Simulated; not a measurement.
Relaxed sheet of InAsCl$_{2}$ (a trial structure of the chair type):

```xyz
4
Lattice="4.4464 0.0000 0.0000 -2.2232 3.8507 0.0000 0.0000 0.0000 34.8400" Properties=species:S:1:pos:R:3 pbc="T T F"
In    0.0000    2.5671   16.4088
As    2.2232    1.2836   15.6328
Cl    0.0000    2.5671   18.7524
Cl    2.2232    1.2836   13.4360
```

The calculation used DFT PBE+D3(BJ), scalar-relativistic, plane waves, PAW. Cutoff 420 eV; k points 9×9×1 on the computed 4-atom cell (Γ-centred); Gaussian smearing, width 0.02 eV; no spin polarisation. The sheet is isolated along c (Coulomb cut-off).

Atoms relax at each strain; stress is positive in compression. Unstrained: gap 0.61 eV, thickness 5.316 Å.

Problem. Which strain in the plane gives ΔE (meV/cell) = 17.3, σxx (N/m) = 0.83, σyy (N/m) = 0.83?

Solution. Biaxial strain of -2 %. Stress that grows in proportion gives ΔE = ½σεA, with A = 17.12 Å² unstrained and both stresses added, so ε is about -1.9 %; positive stress means squeezing. The gap is then 0.80 eV.

An odd mesh misses points on the zone edge, so a gap read on it can be too wide. Gaps are read on the k points sampled, so a band crossing between them can be missed.

Wall-clock times with 4 atoms in the input, where recorded: PBE+D3(BJ) cell relaxation, 39 s; PBE+D3(BJ) relaxation (5 runs), 86 s to 2 min each. They ran on one thread (processor not recorded). This isn't a like-for-like benchmark. The program was a development build.
